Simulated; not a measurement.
Input

```yaml
crystal:
  lattice:
    - [0.0, 2.4527638596, 2.4527638596]
    - [2.4527638596, 0.0, 2.4527638596]
    - [2.4527638596, 2.4527638596, 0.0]
  atoms:
    - { symbol: Co, position: [0.125, 0.125, 0.125] }
    - { symbol: Co, position: [0.875, 0.875, 0.875] }
hamiltonian:
  xc: rpbe
  pseudopotentials:
    kind: paw
    paw:
      Co: "pseudopotentials/Co.paw"
basis:
  ecutwfc: 420
  fft_grid_basis: typed
kpoints:
  mp_grid: { grid: [12, 12, 12], shift: [0, 0, 0] }
magnetization:
  spin_polarized: false
scf:
  occupations: { method: fermi_dirac, width: 0.1 }
  lower_state_search: "off"
output:
  stress: true
  write_density: true
  write_potential: true
  elf: true
  volumetric_format: npy
```

Output

```
Engine: dft, aarch64-unknown-linux-gnu
Pseudopotentials: kind: paw
Pseudopotential: Co, paw, valence charge 17, recommended cutoff 420 eV (normal) 
Functional definition: RPBE
  parameter kappa = 0.804
  parameter beta = 0.06672455060314922
  exchange = rpbe_x(kappa = kappa, mu = beta*pi^2/3)
  correlation = pbe_c(beta = beta)
Crystal: 2 atoms, lattice volume = 29.512 Å³
Basis set: ecut = 420 eV, 561 PW (Γ)
Bands: 21, of which v1, the nominal top of the filled ones, is band 17 counted from 1 (16 counted from 0)
Symmetry: 48 space group operations
Space group: Fd-3m (ITA 227), of the structure as read, at distance tolerance 3.1e-5 Å
k-points: 72 of 1728
Non-local potential: Co, projectors of the file, l = 0: 3, l = 1: 2, l = 2: 3, l = 3: 1
PAW form: soft (Blöchl's): semilocal exchange-correlation on the pseudo side does not see the compensation charge
PAW frozen core: Co, regenerated for the run's functional, and the local potential with it (the file was generated under x = pbe(κ = 0.804, μ = 0.2195149727645171), c = pbe(β = 0.06672455060314922))
PAW one-centre angular grid: Co, 590 points (default); XC on 64 Gauss nodes
Initial density: superposition of atomic densities (neutral atoms: chi_scale 0, normalization atom), corrected by the library's trained network
Initial wavefunctions: pseudopotential atomic-orbital guess
Functional: x = rpbe, c = pbe(β = 0.06672455060314922)
SCF iter   1: F=—  HF=-10259.438311 eV  |F-HF|=—  |Δ(HF+E_count)|=         —  Δρ=1.99e-2  dr2=6.91e-2  ethr=1.77e-3  ⟨swp⟩=5.6  Hψ=5796  notcnv=0
SCF iter   2: F=—  HF=-10259.429515 eV  |F-HF|=—  |Δ(HF+E_count)|=   8.80e-3  Δρ=4.68e-3  dr2=4.85e-3  ethr=2.03e-4  ⟨swp⟩=2.9  Hψ=2825  notcnv=0
SCF iter   3: F=—  HF=-10259.428920 eV  |F-HF|=—  |Δ(HF+E_count)|=   5.95e-4  Δρ=1.89e-3  dr2=8.96e-4  ethr=1.43e-5  ⟨swp⟩=1.1  Hψ=1518  notcnv=0
SCF iter   4: F=—  HF=-10259.428894 eV  |F-HF|=—  |Δ(HF+E_count)|=   2.67e-5  Δρ=4.10e-4  dr2=1.90e-5  ethr=2.63e-6  ⟨swp⟩=2.0  Hψ=2108  notcnv=0
SCF iter   5: F=—  HF=-10259.428910 eV  |F-HF|=—  |Δ(HF+E_count)|=   1.67e-5  Δρ=8.69e-5  dr2=2.24e-6  ethr=5.59e-8  ⟨swp⟩=2.0  Hψ=2753  notcnv=0
SCF iter   6: F=—  HF=-10259.428911 eV  |F-HF|=—  |Δ(HF+E_count)|=   4.12e-7  Δρ=2.65e-5  dr2=2.08e-7  ethr=6.58e-9  ⟨swp⟩=2.0  Hψ=1878  notcnv=0
SCF iter   7: F=-10259.428911 eV  HF=-10259.428911 eV  |F-HF|=5.56e-9  |Δ(HF+E_count)|=   1.59e-8  Δρ=6.02e-6  dr2=7.89e-9  ethr=2.94e-10  ⟨swp⟩=8.1  Hψ=9616  notcnv=0
SCF 1 converged in 7 iterations: F = -10259.428911 eV  dr2 = 7.89e-9
SCF converged after 7 iterations
Free energy (F): -10259.428911 eV
Harris-Foulkes:  -10259.428911 eV  (|F-HF|=5.56e-9)
Internal energy: -10259.290212 eV  (E = F + TS)
E sigma→0 (E₀):  -10259.359561 eV
Entropy (-TS):   -0.138699 eV (-69.349 meV/atom)
Fermi energy:    12.742621 eV
--- Per-component energies (eV) ---
  E_band       = -693.044698
  E_kinetic    = 912.649718
  E_local      = -7181.986605  (includes V_loc(G=0)·N_el)
  E_nonlocal   = 912.285040
  E_hartree    = 3031.132223
  E_xc         = -316.837571
  E_vxc        = -408.010354  (∫ρ·V_xc dr)
  E_paw        = -3046.667805  (= ΣΔE_a)
  E_vpaw       = -990.248404  (= ΣTr[D̂ρ^β])
  E_aug_tail   = 0.000163  (compensation charges beyond the density's cutoff)
  E_ewald      = -4569.772736
  E_core_change = -0.092639  (= ΣΔE_core)
  E_smearing   = -0.138699  (= −TS)
  E_closure    = 0.000000  (closes the sum)
  Σ components = -10259.428911   (vs F -10259.428911, Δ=0.00e0)
--- Stress (GPa, compression-positive) ---
        5.308211      -0.000000       0.000000
        0.000000       5.308211       0.000000
       -0.000000       0.000000       5.308211
  P = ⅓ Tr σ = 5.3082 GPa (53.082 kbar)
--- Band table (eV; the first three rows and the last of 72) ---
  k-point 0: bands = ["-82.6893", "-82.4368", "-46.0018", "-46.0018", "-46.0018", "-45.5920", "-45.5920", "-45.5920", "5.7512", "9.6779", "9.6779", "9.8408", "9.8408", "9.8408", "11.6919", "11.6919", "11.6919", "13.0393", "13.0393", "26.0208", "26.0208"]
  k-point 1: bands = ["-82.6860", "-82.4401", "-46.0050", "-46.0050", "-46.0011", "-45.5934", "-45.5888", "-45.5888", "5.8895", "9.5922", "9.5922", "9.8481", "9.9591", "9.9591", "11.6298", "11.6833", "11.6833", "13.0392", "13.0392", "23.6404", "25.1221"]
  k-point 2: bands = ["-82.6767", "-82.4492", "-46.0135", "-46.0135", "-45.9991", "-45.5972", "-45.5805", "-45.5805", "6.2956", "9.5118", "9.5118", "9.8769", "10.1144", "10.1144", "11.4543", "11.6813", "11.6813", "13.0333", "13.0333", "21.0817", "24.2412"]
  k-point 71: bands = ["-82.5620", "-82.5620", "-46.0903", "-46.0903", "-45.8008", "-45.8008", "-45.5073", "-45.5073", "9.0123", "9.0123", "10.1862", "10.1862", "10.7281", "10.7281", "11.1305", "11.1305", "13.2346", "13.2346", "15.1443", "15.1443", "15.7927"]
```

The RPBE equation of state behind this (2 atoms in its input) took 1.3 s (wall time) on 2 threads (processor not recorded). The program was a development build.
